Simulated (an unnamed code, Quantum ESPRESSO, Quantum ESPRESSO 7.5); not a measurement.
**LiH(001): dielectric constant from slabs in a field**

Wanted: electronic and ionic screening from finite-field slabs, the first being LiH(001), 5 layers.

Main program and level: Quantum ESPRESSO 7.5; plane-wave DFT, LDA, GBRV ultrasoft pseudopotentials (geometry by the unnamed code with PAW datasets; geometry under PBE).

## Step 1: Starting point

The cell holds 10 atoms: 5 Li and 5 H. Cell: a = 2.828 Å, b = 2.828 Å, c = 24.000 Å, α = 90.0°, β = 90.0°, γ = 90.0°. It derives from LiH. Vacuum lies along c.

## Step 2: Geometry from the unnamed code, 5 layers

The geometry comes first, from a plane-wave PAW code, so that the later runs on this slab share one structure.

The input, input.yaml:

```yaml
crystal:
  lattice:
    - [2.8284271247, 0.0, 0.0]
    - [0.0, 2.8284271247, 0.0]
    - [0.0, 0.0, 24.0]
  atoms:
    - { symbol: Li, position: [0.0, 0.0, 0.3333333333] }
    - { symbol: H, position: [0.5, 0.5, 0.3333333333] }
    - { symbol: Li, position: [0.5, 0.5, 0.4166666667] }
    - { symbol: H, position: [0.0, 0.0, 0.4166666667] }
    - { symbol: Li, position: [0.0, 0.0, 0.5] }
    - { symbol: H, position: [0.5, 0.5, 0.5] }
    - { symbol: Li, position: [0.5, 0.5, 0.5833333333] }
    - { symbol: H, position: [0.0, 0.0, 0.5833333333] }
    - { symbol: Li, position: [0.0, 0.0, 0.6666666667] }
    - { symbol: H, position: [0.5, 0.5, 0.6666666667] }
kpoints:
  mp_grid: { grid: [8, 8, 1] }
hamiltonian:
  xc: pbe
scf:
  occupations: { method: fixed }
  convergence: { dr2_threshold: 1.0e-09 }
efield:
  axis: 3
  dipole_correction: true
  ramp_position: 0.97
  ramp_width: 0.04
relax:
  f_tol: 0.003
output:
  write_potential: true
  write_density: true
  volumetric_format: npy
```

Run with:

```
dft run input.yaml --threads 4 --pin off --max-ram 8192MiB --backend cpu --events-out ev --progress --plain --runs-dir out
```

Numbers of over 12 decimals in the logs are rounded to 6 here.

Output:

```text
Engine: dft, aarch64-unknown-linux-gnu
Pseudopotentials: kind: paw
Pseudopotential: Li, paw, valence charge 3, recommended cutoff 420 eV (normal), Li.paw
Pseudopotential: H, paw, valence charge 1, recommended cutoff 420 eV (normal), H.paw
Functional definition: PBE
  parameter kappa = 0.804
  parameter beta = 0.066725
  exchange = pbe_x(kappa = kappa, mu = beta*pi^2/3)
  correlation = pbe_c(beta = beta)
Crystal: 10 atoms, lattice volume = 192.000 Å³
Basis set: ecut = 420 eV, 3773 PW (Γ), exchange–correlation on 40×40×324 points (8 copies of the dense FFT grid, shifted against one another)
Bands: 20, of which v1, the nominal top of the filled ones, is band 10 counted from 1 (9 counted from 0)
Symmetry: 8 space group operations
k-points: 15 of 64
Non-local potential: Li, projectors of the file, l = 0: 3, l = 1: 2, l = 2: 1
Non-local potential: H, projectors of the file, l = 0: 2, l = 1: 1
PAW form: soft (Blöchl's): semilocal exchange-correlation on the pseudo side does not see the compensation charge
PAW one-centre angular grid: Li, 110 points (default); XC on 64 Gauss nodes
PAW one-centre angular grid: H, 110 points (default); XC on 64 Gauss nodes
Initial density: superposition of atomic densities (neutral atoms: chi_scale 0, normalization atom), corrected by the library's trained network
Initial wavefunctions: pseudopotential atomic-orbital guess
Functional: x = pbe(κ = 0.804, μ = 0.219515), c = pbe(β = 0.066725)
SCF iter   1: F=—  HF=-1106.631788 eV  |F-HF|=—  |Δ(HF+E_count)|=         —  Δρ=1.12e-3  dr2=1.70e-2  ethr=1.77e-3  p=-0.000 e·Å  D=-3.35e-4 V/Å  ΔV_dip=0.01 eV  dr2_dipole=5.00e-7  V_vac-E_F(+/−)=4.11/4.10 eV  ⟨swp⟩=4.7  Hψ=1313  notcnv=0  defer=110
efield: sawtooth ramp at fractional position 0.9700 (set: `efield.ramp_position`, or a place that a band, a saddle search or an elastic batch's reference lends), width 0.0400; the density the first Hamiltonian is built on has a dipole p = -0.000 e·Å; the dipole correction subtracts the counter field D = -3.35e-4 V/Å, which shifts the + side's vacuum level by +0.01 eV against the − side's; the planar-averaged density in the ramp window peaks in size at 2.2e-5 e/Å³
preconditioner: auto → none  [insulator: Δε(μ)=2.251 eV  Ē_g=8.798 eV  n_scr=14 (ndim 8)  ℏωp=8.5 eV  f_vac=0.525  ε∞_Penn≈1.9]
SCF iter   2: F=—  HF=-1106.630861 eV  |F-HF|=—  |Δ(HF+E_count)|=   9.28e-4  Δρ=7.27e-4  dr2=5.85e-3  ethr=8.50e-5  p=0.000 e·Å  D=1.50e-4 V/Å  ΔV_dip=-0.00 eV  dr2_dipole=4.00e-7  V_vac-E_F(+/−)=4.12/4.13 eV  ⟨swp⟩=2.3  Hψ=487  notcnv=0  defer=119  κ⁻¹=1.0e0(r=1)
density mixer auto → broyden: gapped, with few screened modes (density of states about μ 0.01 of a free-electron gas's, 14 screened modes)
SCF iter   3: F=—  HF=-1106.629741 eV  |F-HF|=—  |Δ(HF+E_count)|=   1.12e-3  Δρ=3.01e-4  dr2=3.70e-4  ethr=2.93e-5  p=-0.000 e·Å  D=-1.34e-4 V/Å  ΔV_dip=0.00 eV  dr2_dipole=6.44e-8  V_vac-E_F(+/−)=4.01/4.01 eV  ⟨swp⟩=2.2  Hψ=309  notcnv=0  defer=116  κ⁻¹=9.0e-3(r=2)
SCF iter   4: F=—  HF=-1106.630097 eV  |F-HF|=—  |Δ(HF+E_count)|=   3.56e-4  Δρ=4.00e-5  dr2=5.03e-6  ethr=1.85e-6  p=0.000 e·Å  D=1.59e-4 V/Å  ΔV_dip=-0.00 eV  dr2_dipole=2.13e-7  V_vac-E_F(+/−)=3.92/3.93 eV  ⟨swp⟩=2.5  Hψ=333  notcnv=0  defer=119  κ⁻¹=1.8e-4(r=3)
SCF iter   5: F=—  HF=-1106.630101 eV  |F-HF|=—  |Δ(HF+E_count)|=   4.28e-6  Δρ=1.82e-5  dr2=1.41e-6  ethr=2.51e-8  p=-0.000 e·Å  D=-2.55e-4 V/Å  ΔV_dip=0.01 eV  dr2_dipole=5.57e-7  V_vac-E_F(+/−)=3.93/3.92 eV  ⟨swp⟩=2.0  Hψ=349  notcnv=0  defer=105  κ⁻¹=1.2e-4(r=4)
SCF iter   6: F=—  HF=-1106.630103 eV  |F-HF|=—  |Δ(HF+E_count)|=   2.25e-6  Δρ=8.38e-6  dr2=1.74e-7  ethr=7.04e-9  p=0.000 e·Å  D=3.66e-5 V/Å  ΔV_dip=-0.00 eV  dr2_dipole=1.26e-8  V_vac-E_F(+/−)=3.93/3.93 eV  ⟨swp⟩=1.4  Hψ=324  notcnv=0  defer=79  κ⁻¹=4.9e-6(r=5)
SCF iter   7: F=—  HF=-1106.630103 eV  |F-HF|=—  |Δ(HF+E_count)|=   1.60e-7  Δρ=2.13e-6  dr2=6.01e-9  ethr=8.68e-10  p=-0.000 e·Å  D=-2.46e-6 V/Å  ΔV_dip=0.00 eV  dr2_dipole=8.15e-12  V_vac-E_F(+/−)=3.93/3.93 eV  ⟨swp⟩=2.0  Hψ=307  notcnv=0  defer=87  κ⁻¹=3.5e-7(r=6)
SCF iter   8: F=-1106.630103 eV  HF=-1106.630103 eV  |F-HF|=4.42e-10  |Δ(HF+E_count)|=   3.58e-9  Δρ=3.77e-7  dr2=2.52e-10  ethr=5.00e-12  p=-0.000 e·Å  D=-2.40e-6 V/Å  ΔV_dip=0.00 eV  dr2_dipole=3.25e-12  V_vac-E_F(+/−)=3.93/3.93 eV  ⟨swp⟩=7.5  Hψ=1147  notcnv=0
SCF 1 converged in 8 iterations: F = -1106.630103 eV  dr2 = 2.52e-10
  greatest PAW one-centre occupation: 1.000 electrons in one spin orbital (limit 2), on the Li atom at site 8 (counted from 0), in its partial waves of l = 0
relax step   1: F+E_penalty+E_count = -1106.63010336 eV  Δ(F+E_penalty+E_count) = +0.000e0 eV  max|allowed force component| = 1.722e-1 eV/Å  Δτ_max = 0.0000 Å  (8 SCF iters, accepted)
Initial density: handed on by an earlier stage of this run
Initial wavefunctions: those handed on with the density
iter 1 solved again at ethr=1.64e-4 eV; its pass at ethr=3.10e-3 eV (dr2=3.27e-2 eV) is discarded
SCF iter   1: F=—  HF=-1106.607312 eV  |F-HF|=—  |Δ(HF+E_count)|=         —  Δρ=2.22e-3  dr2=3.30e-2  ethr=1.64e-4  p=-0.000 e·Å  D=-2.98e-7 V/Å  ΔV_dip=0.00 eV  dr2_dipole=2.10e-11  V_vac-E_F(+/−)=3.88/3.88 eV  ⟨swp⟩=1.2  Hψ=1338  notcnv=0  defer=90
efield: sawtooth ramp at fractional position 0.9700 (set: `efield.ramp_position`, or a place that a band, a saddle search or an elastic batch's reference lends), width 0.0400; the density the first Hamiltonian is built on has a dipole p = -0.000 e·Å; the dipole correction subtracts the counter field D = -2.98e-7 V/Å, which shifts the + side's vacuum level by +0.00 eV against the − side's; the planar-averaged density in the ramp window peaks in size at 8.5e-7 e/Å³
preconditioner: auto → none  [insulator: Δε(μ)=2.452 eV  Ē_g=8.991 eV  n_scr=14 (ndim 8)  ℏωp=8.5 eV  f_vac=0.530  ε∞_Penn≈1.9]
SCF iter   2: F=—  HF=-1106.603263 eV  |F-HF|=—  |Δ(HF+E_count)|=   4.05e-3  Δρ=1.15e-3  dr2=9.20e-3  ethr=1.64e-4  p=0.000 e·Å  D=2.85e-6 V/Å  ΔV_dip=-0.00 eV  dr2_dipole=9.62e-13  V_vac-E_F(+/−)=4.32/4.32 eV  ⟨swp⟩=2.5  Hψ=335  notcnv=0  defer=118  κ⁻¹=1.0e0(r=1)
density mixer auto → broyden: gapped, with few screened modes (density of states about μ 0.01 of a free-electron gas's, 14 screened modes)
SCF iter   3: F=—  HF=-1106.601675 eV  |F-HF|=—  |Δ(HF+E_count)|=   1.59e-3  Δρ=5.75e-4  dr2=4.12e-4  ethr=4.60e-5  p=0.000 e·Å  D=2.39e-6 V/Å  ΔV_dip=-0.00 eV  dr2_dipole=1.09e-11  V_vac-E_F(+/−)=4.30/4.30 eV  ⟨swp⟩=2.1  Hψ=455  notcnv=0  defer=118  κ⁻¹=1.6e-2(r=2)
[...]
SCF iter   6: F=—  HF=-1106.639459 eV  |F-HF|=—  |Δ(HF+E_count)|=   4.32e-7  Δρ=4.14e-6  dr2=1.76e-8  ethr=5.29e-9  p=0.000 e·Å  D=4.34e-6 V/Å  ΔV_dip=-0.00 eV  dr2_dipole=1.61e-10  V_vac-E_F(+/−)=4.10/4.10 eV  ⟨swp⟩=2.5  Hψ=401  notcnv=0  defer=68  κ⁻¹=4.5e-7(r=5)
SCF iter   7: F=—  HF=-1106.639459 eV  |F-HF|=—  |Δ(HF+E_count)|=   9.04e-9  Δρ=8.84e-7  dr2=2.15e-9  ethr=8.81e-11  p=-0.000 e·Å  D=-9.25e-6 V/Å  ΔV_dip=0.00 eV  dr2_dipole=7.12e-10  V_vac-E_F(+/−)=4.10/4.10 eV  ⟨swp⟩=2.1  Hψ=327  notcnv=0  defer=67  κ⁻¹=1.6e-7(r=6)
SCF iter   8: F=-1106.639459 eV  HF=-1106.639459 eV  |F-HF|=2.33e-10  |Δ(HF+E_count)|=  2.43e-10  Δρ=2.80e-7  dr2=3.40e-10  ethr=5.00e-12  p=0.000 e·Å  D=3.50e-6 V/Å  ΔV_dip=-0.00 eV  dr2_dipole=1.07e-10  V_vac-E_F(+/−)=4.10/4.10 eV  ⟨swp⟩=6.8  Hψ=1050  notcnv=0
SCF 3 converged in 8 iterations: F = -1106.639459 eV  dr2 = 3.40e-10
  greatest PAW one-centre occupation: 1.000 electrons in one spin orbital (limit 2), on the Li atom at site 0 (counted from 0), in its partial waves of l = 0
relax step   3: F+E_penalty+E_count = -1106.63945941 eV  Δ(F+E_penalty+E_count) = -9.356e-3 eV  max|allowed force component| = 1.269e-2 eV/Å  Δτ_max = 0.0487 Å  (8 SCF iters, accepted)
SCF iter   1: F=—  HF=-1106.639610 eV  |F-HF|=—  |Δ(HF+E_count)|=         —  Δρ=2.81e-4  dr2=2.70e-4  ethr=6.50e-6  p=0.000 e·Å  D=3.63e-6 V/Å  ΔV_dip=-0.00 eV  dr2_dipole=3.95e-10  V_vac-E_F(+/−)=4.10/4.10 eV  ⟨swp⟩=2.2  Hψ=613  notcnv=0  defer=120
efield: sawtooth ramp at fractional position 0.9700 (set: `efield.ramp_position`, or a place that a band, a saddle search or an elastic batch's reference lends), width 0.0400; the density the first Hamiltonian is built on has a dipole p = 0.000 e·Å; the dipole correction subtracts the counter field D = 3.63e-6 V/Å, which shifts the + side's vacuum level by -0.00 eV against the − side's; the planar-averaged density in the ramp window peaks in size at 2.7e-6 e/Å³
preconditioner: auto → none  [insulator: Δε(μ)=2.347 eV  Ē_g=8.966 eV  n_scr=14 (ndim 8)  ℏωp=8.5 eV  f_vac=0.524  ε∞_Penn≈1.9]
SCF iter   2: F=—  HF=-1106.639547 eV  |F-HF|=—  |Δ(HF+E_count)|=   6.29e-5  Δρ=7.90e-5  dr2=3.72e-5  ethr=1.35e-6  p=-0.000 e·Å  D=-1.00e-5 V/Å  ΔV_dip=0.00 eV  dr2_dipole=3.69e-10  V_vac-E_F(+/−)=4.08/4.08 eV  ⟨swp⟩=1.5  Hψ=431  notcnv=0  defer=86  κ⁻¹=1.0e0(r=1)
density mixer auto → broyden: gapped, with few screened modes (density of states about μ 0.01 of a free-electron gas's, 14 screened modes)
SCF iter   3: F=—  HF=-1106.639539 eV  |F-HF|=—  |Δ(HF+E_count)|=   8.32e-6  Δρ=6.01e-5  dr2=7.07e-6  ethr=1.86e-7  p=0.000 e·Å  D=7.31e-7 V/Å  ΔV_dip=-0.00 eV  dr2_dipole=1.41e-10  V_vac-E_F(+/−)=4.09/4.09 eV  ⟨swp⟩=1.9  Hψ=301  notcnv=0  defer=64  κ⁻¹=5.3e-2(r=2)
SCF iter   4: F=—  HF=-1106.639536 eV  |F-HF|=—  |Δ(HF+E_count)|=   2.15e-6  Δρ=2.22e-5  dr2=6.03e-7  ethr=3.54e-8  p=-0.000 e·Å  D=-5.87e-6 V/Å  ΔV_dip=0.00 eV  dr2_dipole=5.27e-11  V_vac-E_F(+/−)=4.09/4.09 eV  ⟨swp⟩=1.8  Hψ=282  notcnv=0  defer=60  κ⁻¹=4.2e-3(r=3)
SCF iter   5: F=—  HF=-1106.639537 eV  |F-HF|=—  |Δ(HF+E_count)|=   4.37e-7  Δρ=1.94e-6  dr2=5.05e-9  ethr=3.01e-9  p=0.000 e·Å  D=4.30e-7 V/Å  ΔV_dip=-0.00 eV  dr2_dipole=1.17e-10  V_vac-E_F(+/−)=4.09/4.09 eV  ⟨swp⟩=1.4  Hψ=258  notcnv=0  defer=58  κ⁻¹=7.7e-5(r=4)
SCF iter   6: F=-1106.639537 eV  HF=-1106.639537 eV  |F-HF|=3.89e-10  |Δ(HF+E_count)|=   2.04e-9  Δρ=4.32e-7  dr2=6.29e-10  ethr=5.00e-12  p=-0.000 e·Å  D=-9.01e-6 V/Å  ΔV_dip=0.00 eV  dr2_dipole=2.70e-10  V_vac-E_F(+/−)=4.09/4.09 eV  ⟨swp⟩=7.3  Hψ=1136  notcnv=0
SCF 4 converged in 6 iterations: F = -1106.639537 eV  dr2 = 6.29e-10
relax step   4: F+E_penalty+E_count = -1106.63953690 eV  Δ(F+E_penalty+E_count) = -7.749e-5 eV  max|allowed force component| = 2.434e-3 eV/Å  Δτ_max = 0.0057 Å  (6 SCF iters, accepted)
NSCF: frozen V_eff on 15 k-points
the band table was solved once a step of the walk had ended and its energy, with any forces and stress, was formed, with the checks that follow a solve (2343 applications of the Hamiltonian). They found nothing against the state; the energy, forces and stress were not computed again (output.eigenvalues in the input reference)
WARN: The output density's exchange-correlation potential varies sharply where the density is thin. Do not read a vacuum level from v_tot or v_xc, or from such a field of the output density. On a cell that repeats whose density bears no net charge and no dipole along the vacuum's axis use v_es (v_loc + v_h of the components); under efield.dipole_correction with no amplitude use v_es + v_field, which holds any externa [...]
SCF converged after 6 iterations
Stability not checked: this state was not tested for a lower state beside it, because the mixer in use, unlike msr1, does not test its closes by its own steps (another_mixer; see scf.mixing.algorithm and scf.lower_state_search)
Free energy (F): -1106.639537 eV
Harris-Foulkes:  -1106.639537 eV  (|F-HF|=3.89e-10)
Internal energy: -1106.639537 eV  (E = F + TS)
E sigma→0 (E₀):  -1106.639537 eV
Fermi energy:    -1.883578 eV
Dipole field:    D = 0.000014 V/Å  (p = 0.000014 e·Å, saw-weighted, corrected)
Work function:   Φ+ = 4.0908 eV   Φ− = 4.0912 eV
Levels:          The Fermi level and band energies are counted from a zero that moves with the ramp; work functions are not
--- Per-component energies (eV) ---
  E_band       = -511.062539
  E_kinetic    = 178.933009
  E_local      = -6956.747347  (includes V_loc(G=0)·N_el)
  E_nonlocal   = -158.732415
  E_hartree    = 3311.009851
  E_xc         = -100.532708
  E_vxc        = -129.719658  (∫ρ·V_xc dr)
  E_paw        = -107.712361  (= ΣΔE_a)
  E_vpaw       = -66.810513  (= ΣTr[D̂ρ^β])
  E_aug_tail   = -0.005724  (compensation charges beyond the density's cutoff)
  E_efield     = 0.000000  (sawtooth field / dipole correction)
  E_vefield    = -0.000065  (∫n·V_field dr)
  E_ewald      = 2727.148158
  E_smearing   = -0.000000  (= −TS)
  E_closure    = 0.000000  (closes the sum)
  Σ components = -1106.639537   (vs F -1106.639537, Δ=0.00e0)
--- Forces (eV/Å), atoms counted from 1 ---
  atom   1  Li    -0.00000000     0.00000000     0.00065632
  atom   2  H     -0.00000000     0.00000000     0.00240892
  atom   3  Li     0.00000000     0.00000000    -0.00100659
  atom   4  H      0.00000000     0.00000000    -0.00091070
  atom   5  Li    -0.00000000     0.00000000     0.00002252
  atom   6  H     -0.00000000     0.00000000    -0.00002840
  atom   7  Li    -0.00000000     0.00000000     0.00104592
  atom   8  H     -0.00000000     0.00000000     0.00086282
  atom   9  Li     0.00000000     0.00000000    -0.00063181
  atom  10  H      0.00000000     0.00000000    -0.00243548
  max |Σ_I F_I| component: 1.65e-5 eV/Å
--- Band table (eV; the first three rows and the last of 15) ---
  k-point 0: bands = [... 6 lower, -6.9307, -5.9288, -4.6753, -3.2587, 0.4576, 1.1900, 2.3913, 2.4249, ... 6 higher]
  k-point 1: bands = [... 6 lower, -6.7614, -5.7795, -4.5635, -3.2318, 0.7457, 1.3959, 2.6435, 2.6956, ... 6 higher]
  k-point 2: bands = [... 6 lower, -6.2746, -5.3762, -4.3200, -3.3202, 1.6035, 1.9309, 3.1372, 3.4779, ... 6 higher]
  k-point 14: bands = [... 6 lower, -2.4674, -2.4079, -1.8988, -1.8836, 0.9246, 0.9246, 1.7536, 1.7536, ... 6 higher]
--- Relaxed structure (4 steps of the walk, 3 accepted, 0 SCFs on fresh bases) ---
  F+E_penalty+E_count = -1106.63953690 eV   max|allowed force component| = 2.434e-3 eV/Å
  atoms:
    - { symbol: Li, position: [0, 0.0, 0.335482] }
    - { symbol: H, position: [0.5, 0.5, 0.333157] }
    - { symbol: Li, position: [0.5, 0.5, 0.416594] }
    - { symbol: H, position: [0, 0.0, 0.416850] }
    - { symbol: Li, position: [0, 0.0, 0.500000] }
    - { symbol: H, position: [0.5, 0.5, 0.500000] }
    - { symbol: Li, position: [0.5, 0.5, 0.583406] }
    - { symbol: H, position: [0, 0.0, 0.583150] }
    - { symbol: Li, position: [0, 0.0, 0.664518] }
    - { symbol: H, position: [0.5, 0.5, 0.666843] }
```

It took 4.6 s on 4 threads of Arm Neoverse V1, shared host; peak memory 0.4 GiB; 17 s of CPU time.

Relaxation path:

```
step  energy less that of the first step (eV)  largest force component (eV/Å)
   1                                   0.0000                          0.1722
   2                                   0.0279                          0.2949
   3                                  -0.0094                          0.0127
   4                                  -0.0094                          0.0024
```

Relaxation step 2 was tried and not accepted.

The atoms that moved most (Å):

```
atom     dx     dy      dz  length
 Li9  0.000  0.000  -0.052   0.052
 Li1  0.000  0.000   0.052   0.052
```

Read from the output:

```
free energy                                                     : -1106.6395 eV
gap by band count                                               : 2.341 eV
symmetry operations                                             : 8
dipole along the normal                                         : 1.44e-5 e·Å
valence top, on the run's zero                                  : -1.884 eV
vacuum level at the upper face over the valence top of the mesh : 4.091 eV
vacuum level at the lower face over the valence top of the mesh : 4.091 eV
```

[end of part 1 of 7]

[Logs are printed without paths, hosts, clocks, repeated set-up lines and the standing remarks that a program may print on its own settings, such as how far it seeks lower states.]

[Hosts, paths, dates, database ids (printed as entryN), source tags and the programs' standing remarks are cut or masked in the printed files.]

[Maps of the electrostatic potential energy from the unnamed code leave out the sawtooth potential of an applied field or a dipole correction, so their vacuum need not be flat; planar profiles and work functions include it.]
